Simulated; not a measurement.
# Structure optimisation: manganese, omega (AlB2-type)

These are results of DFT, PBE, plane waves (420 eV) with PAW, scalar-relativistic, not measurements.

k-point mesh 9×9×13, Fermi-Dirac smearing 0.1 eV, no spin polarisation. Cell and atoms relax.

Starting structure:

```yaml
crystal:
  lattice:
    - [4.04933, 0.00000, 0.00000]
    - [-2.02467, 3.50682, 0.00000]
    - [0.00000, 0.00000, 2.48224]
  atoms:
    - { symbol: Mn, position: [0.00000, 0.00000, 0.00000] }
    - { symbol: Mn, position: [0.33333, 0.66667, 0.50000] }
    - { symbol: Mn, position: [0.66667, 0.33333, 0.50000] }
```

Problem. What cell does the relaxation end in?

Solution. P6/mmm with a = 3.906 Å, c = 2.450 Å (c/a = 0.627); 10.79 Å³ per atom against 11.75 at the start (-8.2 %).

Problem. How much energy does the relaxation gain?

Solution. 66.8 meV per atom.

Spin polarisation is off here; a magnetic state may lie lower.

Cost: the PBE relaxation behind this (3 atoms in its input) took 37 s of wall time on one thread (processor not recorded). The program was a development build.
